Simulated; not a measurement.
Two states of EuSb

```
Eu Sb
1.0
     0.00988    3.17270    3.21536
     3.16280   -0.00351    3.22876
     3.14458    3.16788    0.01471
Eu Sb
1 1
Direct
  0.00029 0.00703 0.00902
  0.54780 0.49275 0.45238
```

Method: r2SCAN; PAW, plane waves to 500 eV, 5×5×5 (shifted by 0.5, 0.5, 0.5 steps) mesh, fermi-dirac occupations (width 0.1 eV), atoms fixed.

State A: no moments (no spin polarisation). State B: Eu1 up (collinear spin).

Problem. Which state is lower, and how do they differ?

Solution. State B is lower by 3472.3 meV an atom at zero smearing; in free energy at this smearing B lies -3491.8 meV an atom from A.

| state | free energy (meV/atom) | largest moment in a small sphere (μB) | net moment (μB/cell) | gap on mesh (eV) | pressure (GPa) | largest force (eV/Å) |
| --- | --- | --- | --- | --- | --- | --- |
| A | 3491.8 | 0.00 | 0.00 | 0.51 | 0.2 | 1.20 |
| B | 0.0 | 6.56 | 6.52 | metal | 3.3 | 1.36 |

Origin: a cell with some sites substituted, so it need not be a known compound. Caveats: the k mesh is coarse if the cell is a metal; f shells without a U or exact exchange are poorly placed; open f shell without moments; an odd or shifted mesh can miss the band edges, so this level's true gap may be smaller; no spin-orbit coupling, which can shift this gap by tenths of an eV.

Cost: of two timed runs behind this (inputs of 2 atoms), the shorter took 2 min of wall time and the longer 17 min, on one thread (processor not recorded). The program was a development build.
